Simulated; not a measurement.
A run on a 12-atom cell of Zr3SiO8 built on tetragonal HfO2 (relaxed group Pmm2) left the output below. The starting cell was estimated from covalent radii.

The cell given to it:
```
CELL_PARAMETERS angstrom
3.40276 0.00000 0.00000
0.00000 6.80552 0.00000
0.00000 0.00000 4.94618
ATOMIC_POSITIONS crystal
Zr 0.50000 0.25000 0.50000
Si 0.00000 0.00000 0.00000
O 0.50000 0.00000 0.30279
O 0.00000 0.25000 0.19721
O 0.00000 0.25000 0.69721
O 0.50000 0.00000 0.80279
Zr 0.50000 0.75000 0.50000
Zr 0.00000 0.50000 0.00000
O 0.50000 0.50000 0.30279
O 0.00000 0.75000 0.19721
O 0.00000 0.75000 0.69721
O 0.50000 0.50000 0.80279
```

The output, standing remarks left out:
```
Pseudopotential: Zr, paw, valence charge 12, recommended cutoff 420 eV (normal)
Pseudopotential: Si, paw, valence charge 4, recommended cutoff 420 eV (normal)
Pseudopotential: O, paw, valence charge 6, recommended cutoff 420 eV (normal)
Functional definition: PBE
Crystal: 12 atoms, lattice volume = 114.541 Å³
Basis set: ecut = 420 eV, 2225 PW (Γ)
Bands: 56, of which v1, the nominal top of the filled ones, is band 44 counted from 1 (43 counted from 0)
Symmetry: 4 space group operations
Space group: Pmm2 (ITA 25)
k-points: 60 of 192 (time reversal used)
preconditioner: auto → Resta (q_TF=auto, 2.611 Å⁻¹)  ε∞=4.4  [insulator: Δε(μ)=2.527 eV  σ=0.020 eV  ℏωp=31.4 eV]
relax step 1: F+E_penalty+E_count = -17739.29350671 eV  max|allowed force component| = 4.465e0 eV/Å  Δτ_max = 0.0000 Å  P = +38.384 GPa  Ω = 114.541 Å³
relax step 2: F+E_penalty+E_count = -17741.93305506 eV  max|allowed force component| = 1.676e0 eV/Å  Δτ_max = 0.1816 Å  P = -1.227 GPa  Ω = 128.400 Å³
relax step 3: F+E_penalty+E_count = -17742.32194293 eV  max|allowed force component| = 1.660e0 eV/Å  Δτ_max = 0.0783 Å  P = -1.977 GPa  Ω = 129.259 Å³
relax step 4: F+E_penalty+E_count = -17742.64787736 eV  max|allowed force component| = 1.174e0 eV/Å  Δτ_max = 0.2000 Å  P = +0.560 GPa  Ω = 130.549 Å³
relax step 5: F+E_penalty+E_count = -17742.66273961 eV  max|allowed force component| = 1.234e0 eV/Å  Δτ_max = 0.0799 Å  P = +0.744 GPa  Ω = 132.003 Å³
relax step 6: F+E_penalty+E_count = -17742.73032313 eV  max|allowed force component| = 6.434e-1 eV/Å  Δτ_max = 0.0704 Å  P = +0.247 GPa  Ω = 132.212 Å³
relax step 7: F+E_penalty+E_count = -17742.76748498 eV  max|allowed force component| = 9.299e-2 eV/Å  Δτ_max = 0.0423 Å  P = +0.096 GPa  Ω = 132.064 Å³
[…]
relax step 23: F+E_penalty+E_count = -17743.02099389 eV  max|allowed force component| = 3.052e-3 eV/Å  Δτ_max = 0.0017 Å  P = -0.012 GPa  Ω = 135.283 Å³
relax step 24: F+E_penalty+E_count = -17743.03563778 eV  max|allowed force component| = 2.754e-3 eV/Å  Δτ_max = 0.0000 Å  P = +0.027 GPa  Ω = 135.283 Å³  (SCF on a basis re-selected at this cell)
relax step 25: F+E_penalty+E_count = -17743.03570937 eV  max|allowed force component| = 2.449e-2 eV/Å  Δτ_max = 0.0076 Å  P = +0.086 GPa  Ω = 135.278 Å³
relax step 26: F+E_penalty+E_count = -17743.03522655 eV  max|allowed force component| = 8.383e-3 eV/Å  Δτ_max = 0.0043 Å  P = -0.025 GPa  Ω = 135.396 Å³
relax step 27: F+E_penalty+E_count = -17743.03537604 eV  max|allowed force component| = 2.656e-3 eV/Å  Δτ_max = 0.0011 Å  P = -0.005 GPa  Ω = 135.370 Å³
relax step 28: F+E_penalty+E_count = -17743.03593479 eV  max|allowed force component| = 2.682e-3 eV/Å  Δτ_max = 0.0000 Å  P = -0.003 GPa  Ω = 135.370 Å³  (SCF on a basis re-selected at this cell)
Free energy (F): -17743.035935 eV
Fermi energy:    11.336216 eV
--- Per-component energies (eV) ---
  E_band       = -288.412549
  E_kinetic    = 2457.848283
  E_local      = -4617.314998
  E_nonlocal   = 632.944905
  E_hartree    = 1572.738636
  E_xc         = -1137.637789
  E_vxc        = -1382.400471
  E_paw        = -10636.322543
  E_vpaw       = -524.987309
  E_ewald      = -6015.312296
--- Forces (eV/Å), atoms counted from 1 ---
  atom   1  Zr      0.00000    -0.00049      0.00061
  atom   2  Si      0.00000      0.00000    -0.00032
  atom   3  O       0.00000      0.00000      0.00030
  atom   4  O       0.00000      0.00268      0.00046
  atom   5  O       0.00000      0.00009    -0.00039
  atom   6  O       0.00000      0.00000    -0.00142
  atom   7  Zr      0.00000      0.00049      0.00061
  atom   8  Zr      0.00000      0.00000      0.00016
  atom   9  O       0.00000      0.00000    -0.00088
  atom  10  O       0.00000    -0.00268      0.00046
  atom  11  O       0.00000    -0.00009    -0.00039
  atom  12  O       0.00000      0.00000      0.00078
--- Stress (GPa, compression-positive) ---
       -0.024978       0.000000       0.000000
        0.000000       0.012060       0.000000
        0.000000       0.000000       0.002597
  P = ⅓ Tr σ = -0.0034 GPa (-0.034 kbar)
--- Relaxed structure (25 steps of the walk, 25 accepted, 3 SCFs on fresh bases) ---
  F+E_penalty+E_count = -17743.03593479 eV   max|allowed force component| = 2.682e-3 eV/Å
  cell:  # Å, volume = 135.3699 Å³
    - [3.467374, 0.000000, 0.000000]
    - [0.000000, 7.143855, 0.000000]
    - [0.000000, 0.000000, 5.464982]
  atoms:
    - { symbol: Zr, position: [0.500000, 0.257192, 0.490293] }
    - { symbol: Si, position: [0.000000, 0.000000, 0.024987] }
    - { symbol: O, position: [0.500000, 0.000000, 0.391058] }
    - { symbol: O, position: [0.000000, 0.215652, 0.157795] }
    - { symbol: O, position: [0.000000, 0.265324, 0.676800] }
    - { symbol: O, position: [0.500000, 0.000000, 0.901173] }
    - { symbol: Zr, position: [0.500000, 0.742808, 0.490293] }
    - { symbol: Zr, position: [0.000000, 0.500000, -0.024547] }
    - { symbol: O, position: [0.500000, 0.500000, 0.269765] }
    - { symbol: O, position: [0.000000, 0.784348, 0.157795] }
    - { symbol: O, position: [0.000000, 0.734676, 0.676800] }
    - { symbol: O, position: [0.500000, 0.500000, 0.787787] }
```

Question: Write the input file that gave this output.

Answer:
```yaml
crystal:
  # lattice and atoms as above
kpoints:
  mp_grid: { grid: [8, 4, 6] }
hamiltonian:
  xc: pbe
scf:
  occupations: { method: fermi_dirac, width: 0.02 }
relax:
  f_tol: 0.005
  cell: {}
```
The relax steps with a changing cell volume need the relax block with cell. Not every key shows in the log; this is the file that was used.

Wall time 46 s on 1 × NVIDIA H100 80GB HBM3 with 2 threads of AMD EPYC 7R13 Processor (Zen 3), on a shared host, load about 1.4 per core; peak host memory 1.3 GiB.

Values at 0 K without nuclear motion; spin polarisation is off, and the phase may be a hypothetical one.
